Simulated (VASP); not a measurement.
Write the native input for VASP 6.6.1 that does the following.

```
Task                   : relaxation of cell and atoms
Functional             : PBE
Potentials or basis    : VASP PAW PBE potentials, release 64 (Al, P)
Cutoff                 : 600 eV
k mesh                 : 8 × 8 × 8
Occupations            : fermi-dirac, width 0.02 eV
Spin                   : no spin polarisation
Dipole correction      : no
Further INCAR settings : ALGO = Normal; EDIFF = 1e-07; IBRION = 2; EDIFFG = -0.005; NSW = 80; ISIF = 3
```

The structure of AlP lies in POSCAR:

```
AlP
1.0
    0.0000000000      2.3837460000      2.3837460000
    2.3837460000      0.0000000000      2.3837460000
    2.3837460000      2.3837460000      0.0000000000
Al P
1 1
Direct
    0.0000000000      0.0000000000      0.0000000000
    0.5000000000      0.5000000000      0.5000000000
```

The cell was built by a generator and needn't be a form met in nature.

The input as run:

INCAR

```
  PREC = Accurate
  ENCUT = 600
  EDIFF = 1E-7
  ISMEAR = -1
  SIGMA = 0.02
  LREAL = False
  LASPH = True
  NELM = 80
  ALGO = Normal
  ISIF = 3
  LWAVE = False
  LCHARG = False
  GGA = PE
  IBRION = 2
  NSW = 80
  EDIFFG = -0.005
```

KPOINTS

```
regular mesh
0
Gamma
  8 8 8
```

Potentials or basis: VASP PAW PBE potentials, release 64 (Al, P).

Launch:

```bash
$ cat potpaw_PBE.64/Al/POTCAR potpaw_PBE.64/P/POTCAR > POTCAR
$ mpirun -np 1 vasp_std > vasp.out
```

It gave:

```yaml
Relaxed_volume: 16.28 Å³/atom
Relaxed_cell: a = 3.585 Å, b = 3.585 Å, c = 3.585 Å, α = 60.00°, β = 60.00°, γ = 60.00°
Space_group_after_relaxing_to_0.05_Å: Fm-3m (No. 225)
Energy_gained_by_relaxing: 203.2 meV/atom
Ionic_steps: 19
Pressure_after_relaxing: 0.0 GPa
Band_gap_on_the_k_mesh: none (metal or under the smearing width)
```

Caveat: the volume moved by over 15 % at a fixed basis, so the end points are rough.

Run time: 26 s on 1 thread of Intel(R) Xeon(R) 6975P-C (Granite Rapids) (shared host), peak memory 0.15 GiB.
